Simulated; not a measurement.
Bulk crystal (ZrIr₃) after relaxation:

```
CELL_PARAMETERS angstrom
3.97692 0.00000 0.00000
0.00000 3.97692 0.00000
0.00000 0.00000 3.97692
ATOMIC_POSITIONS crystal
Zr 0.00000 0.00000 0.00000
Ir 0.00000 0.50000 0.50000
Ir 0.50000 0.50000 0.00000
Ir 0.50000 0.00000 0.50000
```

Miller indices refer to the conventional cell of Pm-3m (No. 221), a = 3.977 Å, b = 3.977 Å, c = 3.977 Å, α = 90.00°, β = 90.00°, γ = 90.00°.

Consider the (100) slab of 6 planes, 9.9 Å thick with 15 Å of vacuum as cut; outer planes ZrIr (top) and Ir (bottom), all atoms relaxed.

The calculation used DFT PBE, scalar-relativistic, plane waves, PAW. Cutoff 420 eV; k points 9×9×1 on the computed 12-atom cell (Γ-centred); Gaussian smearing, width 0.10 eV; no spin polarisation. The cell repeats along c with a dipole correction in the vacuum.

(1) Predict the surface energy (mean of both faces).

(2) Give the work function.

(3) Predict the dipole of the slab along +c, per cell.

(4) The top two planes lie 1.988 Å apart in the bulk. How does relaxation change this?

Slabs this thin can still miss converged surface energies by a few hundredths of a J/m² and work functions by about a tenth of an eV. Other terminations of this plane can be more stable.

Spin-orbit coupling is left out, which matters for the bands of heavy elements. The AuCu3 structure is a prototype's; whether ZrIr3 takes it wasn't checked.

Results:

(1) 2.84 J/m².

(2) 4.56 eV (top), 5.08 eV (bottom).

(3) 0.0455 e·Å.

(4) The spacing becomes 1.913 Å (-3.8 %), and the top plane rumples by 0.034 Å.

γ = (E_slab − N·E_bulk)/2A = 5.607 eV / (2 × 15.82 Å²) = 177.2 meV/Å² = 2.84 J/m², with N = 12 atoms. The top plane, flat in the bulk, buckles with Zr 0.03 Å above Ir. The faces differ by 0.52 eV because the slab carries a dipole: a dipole layer of p per area A shifts the vacuum level by e·p/(ε0·A) = 180.95 V·Å × 0.0455 e·Å / 15.82 Å² = 0.52 eV.

The ZrIr face has the lower work function, 4.56 eV against 5.08 eV on the Ir face, as the electronegativities would suggest. Zirconium gives up charge to iridium, and where it lies in the outermost plane its partly positive cores face the vacuum and lower the surface barrier. On the other face the zirconium is buried beneath iridium, so this contribution is weakened or reversed. The slab dipole measures only the difference between the two faces, not the full dipole layer at either one.

The inward shift of the top plane is typical of an open transition-metal surface: atoms that have lost neighbours strengthen their remaining back bonds, here probably through Zr–Ir d-d hybridisation. The slight outward position of Zr fits its larger size and adds a little to the positive-outward dipole. The sizeable surface energy is consistent with cutting strong, d-dominated cohesion, but as a mean over two chemically different faces it can't show which of them is cheaper to form.

Wall-clock times, where recorded: PBE cell relaxation (4 atoms), 14 s; PBE single point (2 runs, 4 to 12 atoms), 1.6 to 32 s each; PBE relaxation (12 atoms), 2.6 min. They ran on 4 threads of Arm Neoverse V1. Launch command: `dft run input.yaml --threads 4 --pin off --max-ram 10240MiB --backend cpu --events-out ev --progress --plain --runs-dir out`. The times give a sense of scale, and aren't a controlled comparison. The hosts were shared, and the program was a development build.
